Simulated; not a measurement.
# Na: pressure against volume scale

Periodic Kohn-Sham DFT of a crystal at fixed atoms, scaled to volume_scale times the given cell; pressure positive in compression, energy less spherical unpolarised free atoms, largest_vzz the field gradient of largest size among the nuclei. The results are calculated, by an electronic-structure code.

The cell before it is scaled or strained (space group P6_3/mmc, No. 194):
```
Na
1.0
      3.7486     0.0000     0.0000
     -1.8743     3.2464     0.0000
      0.0000     0.0000     6.0915
Na
2
Direct
  0.33333 0.66667 0.25000
  0.66667 0.33333 0.75000
```

Settings of every row: method all-electron LAPW; functional PBE; relativity scalar; k mesh 12x12x7; filling fermi-dirac; smearing width 0.08 eV; basis error target 0.25 meV/atom; nucleus gaussian.

Atom start moment: 0 on all atoms.

Limits: the cell comes from a prototype or a list of computed structures and needn't be the stable phase.

```csv
row,volume scale,V (Å³/atom),pressure (GPa),energy less free atoms (eV/atom)
1,0.96,35.583,0.358,-1.3068
2,0.98,36.324,0.18,-1.308
3,1,37.064,?,?
4,1.02,37.806,-0.131,-1.3082
5,1.04,38.548,-0.265,-1.3073
```

Question: what pressure should row 3 give?

Worked fit of pressure. Take u = (V_r/V)^(2/3) − 1 with V_r = 37.065 Å³ an atom, which is twice the finite (Eulerian) strain; such expansions in the strain, on which the Birch-Murnaghan equation of state is built, carry the rest volume and the bulk modulus. The shown rows have u = 0.02758, 0.01355, -0.01311, -0.02582. Least squares give pressure = 0.0172 + 11.626 × u + 26.7 × u² GPa; a straight line predicts inner rows, each left out in turn, worse (root mean square 0.011 against 0.00091 GPa). All shown rows lie on it to the printed digit. The pressure vanishes at u = -0.0015, or V = 37.15 Å³ an atom, and there the bulk modulus at fixed shape and fractions is B = −V dP/dV = (2/3)(1 + u) dP/du = 7.69 GPa. Letting shape and atoms relax would as a rule lower it, by much in layered, chain or molecular crystals. The withheld row has u = 2e-05, so the fit gives 0.0172 + 11.626 × (2e-05) + 26.7 × (2e-05)² = 0.017 GPa.

The calculation gave 0.017 GPa. The fit meets it to the printed digit.

The other values of row 3: energy less free atoms -1.3085 eV/atom.

Timing: 5 timed runs behind this (inputs of 2 atoms) took 5 to 7.9 s of wall time each (median 5.2 s), on one thread of Arm Neoverse V1. Launch command: `dft run input.yaml --threads 1 --pin off --max-ram 2048MiB --backend cpu --events-out ev --progress --plain --runs-dir out`. The hosts were shared, and the program was a development build.
